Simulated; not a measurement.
The calculation used an electronic-structure code, DFT PBE, scalar-relativistic, plane waves, PAW. Several structures of Sn₂F were relaxed, and the powder pattern of one of them was computed from 10° to 70° in 2θ (λ = 1.5406 Å; lines under 1 % are left out).

Cu Kα1 powder pattern (kinematic, no thermal factors).
2θ (°) (relative intensity): 23.66 (2), 27.38 (93), 39.11 (100), 48.41 (26), 56.51 (16), 63.91 (34)

**Question.** Which structure gives it?
1.

```cif
data_structure
_symmetry_space_group_name_H-M 'P6/mmm'
_symmetry_Int_Tables_number 191
_cell_length_a 5.0107
_cell_length_b 5.0107
_cell_length_c 3.1386
_cell_angle_alpha 90.000
_cell_angle_beta 90.000
_cell_angle_gamma 120.000
_cell_volume 68.24
loop_
_atom_site_label
_atom_site_type_symbol
_atom_site_symmetry_multiplicity
_atom_site_Wyckoff_symbol
_atom_site_fract_x
_atom_site_fract_y
_atom_site_fract_z
_atom_site_occupancy
Sn1 Sn 2 c 0.33333 0.66667 0.00000 1
F1 F 1 a 0.00000 0.00000 0.00000 1
```

2.

```cif
data_structure
_symmetry_space_group_name_H-M 'P-3m1'
_symmetry_Int_Tables_number 164
_cell_length_a 4.7374
_cell_length_b 4.7374
_cell_length_c 3.2961
_cell_angle_alpha 90.000
_cell_angle_beta 90.000
_cell_angle_gamma 120.000
_cell_volume 64.06
loop_
_atom_site_label
_atom_site_type_symbol
_atom_site_symmetry_multiplicity
_atom_site_Wyckoff_symbol
_atom_site_fract_x
_atom_site_fract_y
_atom_site_fract_z
_atom_site_occupancy
Sn1 Sn 2 d 0.33333 0.66667 0.23286 1
F1 F 1 a 0.00000 0.00000 0.00000 1
```

3.

```cif
data_structure
_symmetry_space_group_name_H-M 'Fm-3m'
_symmetry_Int_Tables_number 225
_cell_length_a 6.5089
_cell_length_b 6.5089
_cell_length_c 6.5089
_cell_angle_alpha 90.000
_cell_angle_beta 90.000
_cell_angle_gamma 90.000
_cell_volume 275.75
loop_
_atom_site_label
_atom_site_type_symbol
_atom_site_symmetry_multiplicity
_atom_site_Wyckoff_symbol
_atom_site_fract_x
_atom_site_fract_y
_atom_site_fract_z
_atom_site_occupancy
Sn1 Sn 8 c 0.25000 0.75000 0.75000 1
F1 F 4 b 0.50000 0.00000 0.00000 1
```

**Answer.** 3. Its strongest line, at 2θ = 39.11°, has d = λ/(2 sin θ) = 2.301 Å and is the (2 2 0) reflection of the conventional Fm-3m cell with a = 6.509 Å. The others have their strongest lines at 35.8° (1); 34.9° (2).

The cells needn't be stable.
